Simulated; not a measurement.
An input:

```yaml
crystal:
  lattice:
    - [2.7660252371, 0.0, 0.0]
    - [0.0, 2.7660252371, 0.0]
    - [0.0, 0.0, 2.7660252371]
  atoms:
    - { symbol: Ga, position: [0.0, 0.0, 0.0] }
hamiltonian:
  xc: blyp
  pseudopotentials:
    kind: paw
    paw:
      Ga: "pseudopotentials/Ga.paw"
basis:
  ecutwfc: 420
  fft_grid_basis: typed
kpoints:
  mp_grid: { grid: [11, 11, 11], shift: [0, 0, 0] }
magnetization:
  spin_polarized: false
scf:
  occupations: { method: fermi_dirac, width: 0.1 }
relax:
  max_steps: 60
  f_tol: 0.01
  cell: {}
```

and its output:

```
Engine: dft, aarch64-unknown-linux-gnu
Pseudopotentials: kind: paw
Pseudopotential: Ga, paw, valence charge 13, recommended cutoff 420 eV (normal) 
Functional definition: BLYP
  parameter beta = 0.0042
  parameter a = 0.04918
  parameter b = 0.132
  parameter c = 0.2533
  parameter d = 0.349
  exchange = b88_x(beta = beta)
  correlation = lyp_c(a = a, b = b, c = c, d = d)
Crystal: 1 atoms, lattice volume = 21.163 Å³
Basis set: ecut = 420 eV, 437 PW (Γ), exchange–correlation on 40×40×40 points (8 copies of the dense FFT grid, shifted against one another)
Bands: 11, of which v1, the nominal top of the filled ones, is band 7 counted from 1 (6 counted from 0)
Symmetry: 48 space group operations
Space group: Pm-3m (ITA 221), of the structure as read, at distance tolerance 2.8e-5 Å
k-points: 56 of 1331
Non-local potential: Ga, projectors of the file, l = 0: 2, l = 1: 2, l = 2: 3, l = 3: 1
PAW form: soft (Blöchl's): semilocal exchange-correlation on the pseudo side does not see the compensation charge
PAW frozen core: Ga, regenerated for the run's functional, and the local potential with it (the file was generated under x = pbe(κ = 0.804, μ = 0.2195149727645171), c = pbe(β = 0.06672455060314922))
PAW one-centre angular grid: Ga, 590 points (default); XC on 64 Gauss nodes
Initial density: superposition of atomic densities (neutral atoms: chi_scale 0, normalization atom), corrected by the library's trained network
Initial wavefunctions: pseudopotential atomic-orbital guess
Functional: x = b88, c = lyp
SCF iter   1: F=—  HF=-3792.797893 eV  |F-HF|=—  |Δ(HF+E_count)|=         —  Δρ=8.39e-3  dr2=1.15e-2  ethr=1.77e-3  ⟨swp⟩=5.1  Hψ=3707  notcnv=0
SCF iter   2: F=—  HF=-3792.795874 eV  |F-HF|=—  |Δ(HF+E_count)|=   2.02e-3  Δρ=5.44e-3  dr2=5.49e-3  ethr=8.84e-5  ⟨swp⟩=1.0  Hψ=1064  notcnv=0
SCF iter   3: F=—  HF=-3792.794773 eV  |F-HF|=—  |Δ(HF+E_count)|=   1.10e-3  Δρ=1.17e-3  dr2=1.73e-4  ethr=4.22e-5  ⟨swp⟩=2.0  Hψ=957  notcnv=0
SCF iter   4: F=—  HF=-3792.794849 eV  |F-HF|=—  |Δ(HF+E_count)|=   7.62e-5  Δρ=1.09e-3  dr2=1.40e-4  ethr=1.33e-6  ⟨swp⟩=2.0  Hψ=966  notcnv=0
SCF iter   5: F=—  HF=-3792.794706 eV  |F-HF|=—  |Δ(HF+E_count)|=   1.43e-4  Δρ=2.29e-4  dr2=5.86e-6  ethr=1.08e-6  ⟨swp⟩=2.0  Hψ=886  notcnv=0
...
SCF 4 converged in 4 iterations: F = -3792.805690 eV  dr2 = 4.49e-10
relax step   4: F+E_penalty+E_count = -3792.80568992 eV  Δ(F+E_penalty+E_count) = -1.728e-6 eV  max|allowed force component| = 0.000e0 eV/Å  Δτ_max = 0.0000 Å  P = +0.001 GPa  Ω = 22.687 Å³  energy of the carried Pulay correction = -2.778e-4 eV  (4 SCF iters, dr2 threshold 1.11e-8 eV, accepted)
Initial wavefunctions: pseudopotential atomic-orbital guess (no wavefunctions were taken with the density)
iter 1 solved again at ethr=3.16e-7 eV; its pass at ethr=3.10e-3 eV (dr2=4.11e-5 eV) is discarded
SCF iter   1: F=—  HF=-3792.800433 eV  |F-HF|=—  |Δ(HF+E_count)|=         —  Δρ=1.02e-3  dr2=5.35e-6  ethr=3.16e-7  ⟨swp⟩=2.1  Hψ=4996  notcnv=0
SCF iter   2: F=—  HF=-3792.804432 eV  |F-HF|=—  |Δ(HF+E_count)|=   4.00e-3  Δρ=5.12e-4  dr2=1.31e-6  ethr=4.11e-8  ⟨swp⟩=2.0  Hψ=702  notcnv=0
SCF iter   3: F=—  HF=-3792.805982 eV  |F-HF|=—  |Δ(HF+E_count)|=   1.55e-3  Δρ=2.40e-5  dr2=4.45e-9  ethr=1.01e-8  ⟨swp⟩=2.0  Hψ=702  notcnv=0
SCF iter   4: F=—  HF=-3792.805985 eV  |F-HF|=—  |Δ(HF+E_count)|=   3.40e-6  Δρ=3.11e-6  dr2=1.17e-9  ethr=3.42e-11  ⟨swp⟩=2.0  Hψ=984  notcnv=0
SCF iter   5: F=—  HF=-3792.805985 eV  |F-HF|=—  |Δ(HF+E_count)|=   1.21e-9  Δρ=5.72e-7  dr2=2.58e-11  ethr=9.03e-12  ⟨swp⟩=2.0  Hψ=961  notcnv=0
SCF iter   6: F=-3792.805985 eV  HF=-3792.805985 eV  |F-HF|=2.14e-11  |Δ(HF+E_count)|=  5.92e-10  Δρ=1.00e-7  dr2=8.08e-13  ethr=1.00e-12  ⟨swp⟩=5.0  Hψ=2116  notcnv=0
SCF 5 converged in 6 iterations: F = -3792.805985 eV  dr2 = 8.08e-13
relax step   5: F+E_penalty+E_count = -3792.80598536 eV  Δ(F+E_penalty+E_count) = -2.954e-4 eV  max|allowed force component| = 0.000e0 eV/Å  Δτ_max = 0.0000 Å  P = +0.005 GPa  Ω = 22.687 Å³  stress off target by 5.22e-3 GPa  SCF on the basis re-selected at this cell (its energy is not comparable with the rows above)  (6 SCF iters)
basis re-selected at this cell: Δ(F+E_penalty+E_count) = -2.954e-4 eV, ΔP = +0.004 GPa vs the last step (what re-selecting the basis moved, of the pressure what is left beyond the Pulay correction that the steps carried, after the strain that the cell walked since its last selection, with what the two solves' SCF thresholds leave and, on support functions, any second-order correction that the steps lacked; it is no measure of the basis error at this ecutwfc). This SCF's stress stands 5.22e-3 GPa from its target on what of the cell is left free (relax.cell.stress_tol is 5.00e-2 GPa) and its largest allowed force component is 0.00e0 eV/Å (relax.f_tol is 1.00e-2 eV/Å): within both
SCF converged after 6 iterations
Free energy (F): -3792.805985 eV
Harris-Foulkes:  -3792.805985 eV  (|F-HF|=2.14e-11)
Internal energy: -3792.788768 eV  (E = F + TS)
E sigma→0 (E₀):  -3792.797377 eV
Entropy (-TS):   -0.017217 eV (-17.217 meV/atom)
Fermi energy:    7.703100 eV
--- Per-component energies (eV) ---
  E_band       = -60.557057
  E_kinetic    = 114.428563
  E_local      = -1948.859840  (includes V_loc(G=0)·N_el)
  E_nonlocal   = 416.547502
  E_hartree    = 907.990500
  E_xc         = -68.226190
  E_vxc        = -56.273361  (∫ρ·V_xc dr)
  E_paw        = -1995.172486  (= ΣΔE_a)
  E_vpaw       = -402.380805  (= ΣTr[D̂ρ^β])
  E_aug_tail   = -0.000117  (compensation charges beyond the density's cutoff)
  E_ewald      = -1219.512835
  E_core_change = 0.016136  (= ΣΔE_core)
  E_smearing   = -0.017217  (= −TS)
  E_closure    = -0.000000  (closes the sum)
  Σ components = -3792.805985   (vs F -3792.805985, Δ=0.00e0)
--- Forces (eV/Å), atoms counted from 1 ---
  atom   1  Ga    -0.00000000    -0.00000000    -0.00000000
  max |Σ_I F_I| component: 3.29e-32 eV/Å
--- Stress (GPa, compression-positive) ---
        0.005223      -0.000000       0.000000
       -0.000000       0.005223      -0.000000
        0.000000      -0.000000       0.005223
  P = ⅓ Tr σ = 0.0052 GPa (0.052 kbar)
--- Relaxed structure (4 steps of the walk, 4 accepted, 1 SCFs on fresh bases) ---
  F+E_penalty+E_count = -3792.80598536 eV   max|allowed force component| = 0.000e0 eV/Å   (the final SCF, on the basis selected at the relaxed cell)
  cell:  # Å, volume = 22.6872 Å³
    - [2.83091614642413, 2.969141997596989e-33, 3.851859888774472e-34]
    - [2.840746667971173e-33, 2.83091614642413, 0.0]
    - [3.851859888774472e-34, 0.0, 2.83091614642413]
  atoms:
    - { symbol: Ga, position: [0.0, 0.0, 0.0] }
```

Time and hardware: the BLYP relaxation behind this took 3.5 s on 2 threads (processor not recorded). The program was a development build.
